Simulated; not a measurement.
Level of theory: DFT PBE, scalar-relativistic, plane waves, PAW. Cutoff 420 eV, Γ-centred meshes of about 0.25 Å⁻¹ or finer for metals and 0.3 Å⁻¹ for insulators (2π included), Gaussian smearing. No spin polarisation.

Temperature and zero-point effects are left out.

Two forms of Al6W were relaxed alike.

A.

Space group Cmcm (No. 63). a = 7.718 Å, b = 6.806 Å, c = 9.097 Å, α = 90.00°, β = 90.00°, γ = 90.00°
```csv
atom,site,symmetry,x,y,z
Al,8f,m..,0.5000,0.3766,0.1041
Al,8g,..m,0.6793,0.2874,0.7500
Al,8e,2..,0.6733,0.0000,0.0000
W,4c,m2m,0.5000,0.0490,0.2500
```

B.

Space group R-3:H (No. 148). a = 7.446 Å, b = 7.446 Å, c = 6.958 Å, α = 90.00°, β = 90.00°, γ = 120.00°
| atom | site | symmetry | x | y | z |
| --- | --- | --- | --- | --- | --- |
| Al | 18f | 1 | 0.9376 | 0.7615 | 0.3287 |
| W | 3a | -3. | 0.0000 | 0.0000 | 0.0000 |

Problem. Which form is favoured at zero pressure, and by what margin per atom?

Solution. They are level within the accuracy (under 1 meV/atom apart). A has space group Cmcm (No. 63), 17.1 Å³/atom and no gap on its mesh; B has Al and W ordered on fcc sites, space group R-3 (No. 148), 15.9 Å³/atom and no gap. Counting all near atoms (those within 1.25 times the shortest distance at each site), A has Al 11, W 10 and B has Al 12, W 12. In A, Al on a site of symmetry m is surrounded by 2 Al at 2.53–2.66 Å, 1 W at 2.59 Å, 2 Al at 2.82 Å and 6 Al at 2.98–3.04 Å; around Al on a second site of symmetry m lie 2 W at 2.68–2.71 Å and 9 Al at 2.77–3.02 Å; around W lie 10 Al at 2.59–2.71 Å; 1 more site not described. In B, Al is surrounded by 10 Al at 2.70–3.02 Å and 2 W at 2.79 Å; around W lie 12 Al at 2.79 Å. Both come from trial cells of a structure search, whose lowest cell (P4/mmm, 17.0 Å³/atom) lies 41 meV/atom below the lower of the two.

The k mesh leaves some 4 meV/atom of noise in the energy of each metallic cell. These runs have no spin–orbit coupling, which can matter for W. With atoms moved at random, B came back. A had no clear such test and can be a saddle point. Some structure types and database cells were kept out of the candidates from the start, so a known form may be missing.

Time and hardware: 3 of the runs behind this (PBE cell relaxation; inputs of 7 to 14 atoms) needed 15 to 63 s of wall time each, on one thread of Intel Xeon 6975P-C (Granite Rapids). Launch command: `dft run input.yaml --threads 1 --pin off --max-ram 2560MiB --backend cpu --events-out ev --progress --plain --runs-dir out`. The hosts were shared, so the times are rough. The program was a development build.
